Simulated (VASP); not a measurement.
# GaN: response to an epitaxial strain

GaN, F-43m (no. 216), 8 atoms in the cell. PBE, relaxations at fixed in-plane lattice; PAW potentials Ga_d, N (PBE set).

## Input

INCAR.step1:
```
ALGO = Normal
EDIFF = 1E-8
EDIFFG = -0.002
ENCUT = 700
IBRION = 2
ISIF = 3
ISMEAR = 0
KPAR = 4
LASPH = True
LCHARG = False
LREAL = False
LWAVE = False
NELM = 100
NSW = 60
POTIM = 0.5
PREC = Accurate
SIGMA = 0.05
```

INCAR.step2, as INCAR.step1 but for:
```
- EDIFFG = -0.002
+ EDIFFG = -5E-4
+ LATTICE_CONSTRAINTS = .FALSE. .FALSE. .TRUE.
```

KPOINTS:
```
Automatic mesh
0
Gamma
  7 7 7
  0 0 0
```

POSCAR.step1:
```
GaN
1.0
    4.5070012200      0.0000000000      0.0000000000
    0.0000000000      4.5070012200      0.0000000000
    0.0000000000      0.0000000000      4.5070012200
Ga N
4 4
Direct
    0.0000000000      0.0000000000      0.0000000000
    0.0000000000      0.5000000000      0.5000000000
    0.5000000000      0.0000000000      0.5000000000
    0.5000000000      0.5000000000      0.0000000000
    0.2500000000      0.2500000000      0.7500000000
    0.2500000000      0.7500000000      0.2500000000
    0.7500000000      0.2500000000      0.2500000000
    0.7500000000      0.7500000000      0.7500000000
```

POSCAR.step2:
```
GaN
1.0
    4.5481423441      0.0000000000      0.0000000000
    0.0000000000      4.5481423441      0.0000000000
    0.0000000000      0.0000000000      4.5481423441
Ga N
4 4
Direct
    0.0000000000      0.0000000000      0.0000000000
    0.0000000000      0.5000000000      0.5000000000
    0.5000000000      0.0000000000      0.5000000000
    0.5000000000      0.5000000000      0.0000000000
    0.2500000000      0.2500000000      0.7500000000
    0.2500000000      0.7500000000      0.2500000000
    0.7500000000      0.2500000000      0.2500000000
    0.7500000000      0.7500000000      0.7500000000
```

POSCAR.step4:
```
GaN
1.0
    4.5254016324      0.0000000000      0.0000000000
    0.0000000000      4.5254016324      0.0000000000
    0.0000000000      0.0000000000      4.5481423441
Ga N
4 4
Direct
    0.0000000000      0.0000000000      0.0000000000
    0.0000000000      0.5000000000      0.5000000000
    0.5000000000      0.0000000000      0.5000000000
    0.5000000000      0.5000000000      0.0000000000
    0.2500000000      0.2500000000      0.7500000000
    0.2500000000      0.7500000000      0.2500000000
    0.7500000000      0.2500000000      0.2500000000
    0.7500000000      0.7500000000      0.7500000000
```

POSCAR.step6:
```
GaN
1.0
    4.5367719883      0.0000000000      0.0000000000
    0.0000000000      4.5367719883      0.0000000000
    0.0000000000      0.0000000000      4.5481423441
Ga N
4 4
Direct
    0.0000000000      0.0000000000      0.0000000000
    0.0000000000      0.5000000000      0.5000000000
    0.5000000000      0.0000000000      0.5000000000
    0.5000000000      0.5000000000      0.0000000000
    0.2500000000      0.2500000000      0.7500000000
    0.2500000000      0.7500000000      0.2500000000
    0.7500000000      0.2500000000      0.2500000000
    0.7500000000      0.7500000000      0.7500000000
```

POSCAR.step8:
```
GaN
1.0
    4.5595127000      0.0000000000      0.0000000000
    0.0000000000      4.5595127000      0.0000000000
    0.0000000000      0.0000000000      4.5481423441
Ga N
4 4
Direct
    0.0000000000      0.0000000000      0.0000000000
    0.0000000000      0.5000000000      0.5000000000
    0.5000000000      0.0000000000      0.5000000000
    0.5000000000      0.5000000000      0.0000000000
    0.2500000000      0.2500000000      0.7500000000
    0.2500000000      0.7500000000      0.2500000000
    0.7500000000      0.2500000000      0.2500000000
    0.7500000000      0.7500000000      0.7500000000
```

POSCAR.step10:
```
GaN
1.0
    4.5708830558      0.0000000000      0.0000000000
    0.0000000000      4.5708830558      0.0000000000
    0.0000000000      0.0000000000      4.5481423441
Ga N
4 4
Direct
    0.0000000000      0.0000000000      0.0000000000
    0.0000000000      0.5000000000      0.5000000000
    0.5000000000      0.0000000000      0.5000000000
    0.5000000000      0.5000000000      0.0000000000
    0.2500000000      0.2500000000      0.7500000000
    0.2500000000      0.7500000000      0.2500000000
    0.7500000000      0.2500000000      0.2500000000
    0.7500000000      0.7500000000      0.7500000000
```

Commands (each step's output is kept before the next begins):
```
cat potpaw_PBE.64/Ga_d/POTCAR potpaw_PBE.64/N/POTCAR > POTCAR
cp INCAR.step1 INCAR
cp POSCAR.step1 POSCAR
mpirun -np 4 vasp_std > vasp.out
# POSCAR: the relaxed cell with a and b scaled by 1
cp INCAR.step2 INCAR
cp POSCAR.step2 POSCAR
mpirun -np 4 vasp_std > vasp.out
cp CONTCAR POSCAR
mpirun -np 4 vasp_std > vasp.out
# POSCAR: the relaxed cell with a and b scaled by 0.995
cp POSCAR.step4 POSCAR
mpirun -np 4 vasp_std > vasp.out
cp CONTCAR POSCAR
mpirun -np 4 vasp_std > vasp.out
# POSCAR: the relaxed cell with a and b scaled by 0.9975
cp POSCAR.step6 POSCAR
mpirun -np 4 vasp_std > vasp.out
cp CONTCAR POSCAR
mpirun -np 4 vasp_std > vasp.out
# POSCAR: the relaxed cell with a and b scaled by 1.0025
cp POSCAR.step8 POSCAR
mpirun -np 4 vasp_std > vasp.out
cp CONTCAR POSCAR
mpirun -np 4 vasp_std > vasp.out
# POSCAR: the relaxed cell with a and b scaled by 1.005
cp POSCAR.step10 POSCAR
mpirun -np 4 vasp_std > vasp.out
cp CONTCAR POSCAR
mpirun -np 4 vasp_std > vasp.out
```

## Result

- d ln c / d ln a, c relaxed at each in-plane lattice: -1.03
- Biaxial modulus (GPa): 249

Cells held at set in-plane strains, c relaxed:

| In-plane strain (%) | c (Å) | In-plane stress (GPa, compression positive) | Energy (meV/atom) | Gap on the mesh (eV) |
|---|---|---|---|---|
| -0.5 | 4.5713 | 1.27 | 0.5 | 1.57 |
| -0.2 | 4.5598 | 0.63 | 0.2 | 1.56 |
| 0.0 | 4.5481 | 0.00 | 0.0 | 1.55 |
| 0.2 | 4.5364 | -0.62 | 0.1 | 1.52 |
| 0.5 | 4.5247 | -1.23 | 0.4 | 1.49 |

VASP 6.6.1 took 904 s on 4 cores (Intel Xeon Platinum 8488C (Sapphire Rapids)), a shared host.
